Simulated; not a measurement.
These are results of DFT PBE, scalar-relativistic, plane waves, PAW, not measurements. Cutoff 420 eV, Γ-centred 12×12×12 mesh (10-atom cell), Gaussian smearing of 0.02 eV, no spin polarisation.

Formation energies are uncorrected and refer to the elements' standard structures at the same level (N₂ as a molecule).

Question: Find a candidate trigonal semiconductor with formula Sc₃Ga₂N₅, with a gap near 0.6 eV, a formation energy near −1.11 eV/atom and about 11 Å³ per atom, in a cell of 10 atoms. Its symmetry should be R-3m (No. 166).

Answer: Sc₃Ga₂N₅, space group R-3m (No. 166). Sc on a site of symmetry 3m is surrounded by 6 N at 2.22–2.24 Å and 3 Ga at 3.07 Å; Sc on a site of symmetry -3m is surrounded by 6 N at 2.24 Å; Ga is surrounded by 6 N at 2.17–2.19 Å, 9 Ga at 3.05–3.14 Å and 3 Sc at 3.07 Å; around N on a site of symmetry 3m lie 3 Ga at 2.17 Å and 3 Sc at 2.22 Å; 2 more sites not described.

```cif
data_structure
_symmetry_space_group_name_H-M 'R-3m:H'
_symmetry_Int_Tables_number 166
_cell_length_a 3.1376
_cell_length_b 3.1376
_cell_length_c 37.9888
_cell_angle_alpha 90.000
_cell_angle_beta 90.000
_cell_angle_gamma 120.000
_cell_volume 323.89
loop_
_atom_site_label
_atom_site_type_symbol
_atom_site_symmetry_multiplicity
_atom_site_Wyckoff_symbol
_atom_site_fract_x
_atom_site_fract_y
_atom_site_fract_z
_atom_site_occupancy
Sc1 Sc 6 c 0.33333 0.66667 0.76418 1
Sc2 Sc 3 b 0.66667 0.33333 0.83333 1
Ga1 Ga 6 c 0.33333 0.66667 0.96772 1
N1 N 6 c 0.66667 0.33333 0.73036 1
N2 N 6 c 0.00000 0.00000 0.79879 1
N3 N 3 a 0.00000 0.00000 0.00000 1
```

- Volume per atom: 10.80 Å³
- Density: 5.30 g/cm³
- Energy over the elements: −1.106 eV/atom
- Gap on the 12×12×12 mesh of the 10-atom cell: 0.59 eV

The structure comes from a generated guess, relaxed at this level; another structure or a mixture of phases may lie lower. Other answers may fit too; this one was computed.

Kohn–Sham gaps at this level usually fall short of measured ones. A structure relaxed within its symmetry needn't be a true minimum.

Wall times with 10 atoms in the input, where recorded: PBE single point, 6.1 s; PBE cell relaxation (2 runs), 72 s to 3.9 min each. They ran on 4 threads of Intel Xeon at 2.5 GHz (Skylake/Cascade Lake). Launch command: `dft run input.yaml --threads 4 --pin off --max-ram 8192MiB --backend cpu --events-out ev --progress --plain --runs-dir out`. Each time covers all that its run computed. The hosts were shared, so the times are rough. The program was a development build.
